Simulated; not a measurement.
An ordered 4-atom cell of AlGaN₂ on the wurtzite lattice (P3m1), relaxed with r2SCAN, was run in a PAW code under altered settings. All numbers are computed, without spin polarisation but where a row says otherwise.

```
CELL_PARAMETERS angstrom
3.14343 0.00000 0.00000
-1.57171 2.72229 0.00000
0.00000 0.00000 5.09298
ATOMIC_POSITIONS crystal
Al 0.33333 0.66667 0.99727
Ga 0.66667 0.33333 0.49927
N 0.33333 0.66667 0.36903
N 0.66667 0.33333 0.88442
```

The base run's other keys:
```yaml
kpoints:
  mp_grid: { grid: [6, 6, 2] }
hamiltonian:
  xc: hse06
scf:
  occupations: { method: fixed }
  n_extra_bands: 5
```

It takes 14 iterations with 845 plane waves at 420 eV and 14 k points, and leaves a mean stress of -0.34 GPa. The gap over this mesh is 4.215 eV. It ran on 4 threads of Arm Neoverse N1, on a shared host.

Outcomes, with energy and stress as changes against the base:
```tsv
setting	outcome	ΔF (meV/atom)	Δ mean stress (GPa)	gap on the mesh (eV)	iterations	wall time
PBE hybrid, exx coeff 1.0, unscreened	converged	–	-15.2	11.632	23	21 s
PBE hybrid, exx coeff 0.15, omega 0.1 1/Å	converged	–	+2.1	3.869	13	15 s
scf.occupations: gaussian 0.05	converged	0.0	0.0	4.215	14	17 s
```
A dash marks a value that wasn't obtained or can't be compared. Stress is positive in compression. The base took 16 s. The base's mesh is coarse for a hybrid, so its own values aren't converged.

- PBE hybrid, exx coeff 1.0, unscreened. That is 100 % exact exchange, at all ranges, against HSE06's 25 % screened at 0.208 1/Å. The mean stress moves by -15.2 GPa and the gap on the mesh by +7.417 eV (to 11.632). Totals of different functionals aren't comparable.
- PBE hybrid, exx coeff 0.15, omega 0.1 1/Å. That is 15 % exact exchange, screened with ω = 0.1 1/Å, against HSE06's 25 % screened at 0.208 1/Å. The mean stress moves by +2.1 GPa and the gap on the mesh by -0.346 eV (to 3.869). Totals of different functionals aren't comparable. The program warns that on this mesh the truncation of the exchange isn't bounded, so part of the change can be an error of the mesh.

Within 1 meV an atom, 0.1 GPa and 0.005 eV of the base stay: scf.occupations: gaussian 0.05.

The program warns that its thresholds are loose for a hybrid's stress.

The meshes of the hybrids are coarse, so their gaps aren't converged to the digits shown.
